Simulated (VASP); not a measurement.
## Ti2C: relaxation of cell and atoms with PBE

The system is Ti2C.

```
Ti C
1.0
     1.96454   -3.38286    0.00000
     1.96454    3.38286    0.00000
     0.00000    0.00000    5.03626
Ti C
4 2
Cartesian
  1.9645 -2.3206 1.2591
  1.9645 2.3206 3.7772
  1.9645 0.0000 0.0000
  1.9645 0.0000 2.5181
  1.9645 2.3071 1.2591
  1.9645 -2.3071 3.7772
```

The cell was built by a generator and needn't be a form met in nature.

```yaml
Program: VASP 6.6.1
Task: relaxation of cell and atoms
Functional: PBE
Potentials_or_basis: VASP PAW PBE potentials, release 64 (Ti_sv, C)
Cutoff: 520 eV
k_mesh: 5 × 5 × 4
Occupations: gaussian, width 0.15 eV
Spin: no spin polarisation
Further_INCAR_settings: PREC = Normal; ALGO = Fast; EDIFF = 0.0001; IBRION = 2; EDIFFG = -0.08; NSW = 24; ISIF = 3
```

| Quantity | Value |
| --- | --- |
| Relaxed volume | 11.27 Å³/atom |
| Relaxed cell | a = 4.017 Å, b = 4.017 Å, c = 4.846 Å, α = 90.00°, β = 90.00°, γ = 120.10° |
| Space group after relaxing (to 0.05 Å) | P6_3/mmc (No. 194) |
| Energy gained by relaxing | 39.4 meV/atom |
| Ionic steps | 5 |
| Pressure after relaxing | 0.5 GPa |
| Largest force after relaxing | 0.035 eV/Å |
| Band gap on the k mesh | none (metal or under the smearing width) |

Forces in eV/Å, atoms in the order of the input:
```
Ti   0.000 -0.035  0.000
Ti   0.000  0.035  0.000
Ti   0.000  0.000  0.000
Ti   0.000  0.000  0.000
C    0.000 -0.017  0.000
C    0.000  0.017  0.000
```

Stress tensor (GPa, compression positive):
```
0.66 0.00 0.00
0.00 0.88 0.00
0.00 0.00 0.04
```

Step by step:
```csv
step,energy change (eV),largest force (eV/Å),pressure (GPa),volume (Å³)
1,0.0000,1.1392,4.22,66.94
2,-0.1874,0.1398,-4.92,69.78
3,-0.1883,0.2024,-4.59,69.62
4,-0.2328,0.1518,1.28,67.15
5,-0.2364,0.0353,0.53,67.64
```

Final structure:
```
Ti C
1.0
     2.00537   -3.48041    0.00000
     2.00537    3.48041    0.00000
     0.00000    0.00000    4.84576
Ti C
4 2
Direct
  0.83246 0.16754 0.25000
  0.16754 0.83246 0.75000
  0.50000 0.50000 0.00000
  0.50000 0.50000 0.50000
  0.16587 0.83413 0.25000
  0.83413 0.16587 0.75000
```

Levels at points of the mesh, in eV from the Fermi level:
```csv
k point,band 25,band 26,band 27,band 28,band 29,band 30,band 31,band 32
"(0.00, 0.00, 0.00)",-1.72,-1.71,-0.98,-0.97,0.00,1.78,1.82,2.20
"(0.00, 0.00, 0.50)",-0.80,-0.80,-0.79,-0.79,1.23,1.23,2.93,2.93
```

Wall time 62 s on 2 MPI ranks on AMD EPYC 9R45 96-Core Processor (Zen 5), on a shared host, peak memory 0.15 GiB a rank.

Caveat: the k mesh is coarse (spacing up to 0.37 Å⁻¹), so the values aren't converged; the relaxation stopped at a loose force limit of 0.08 eV/Å, so its end isn't a converged minimum.
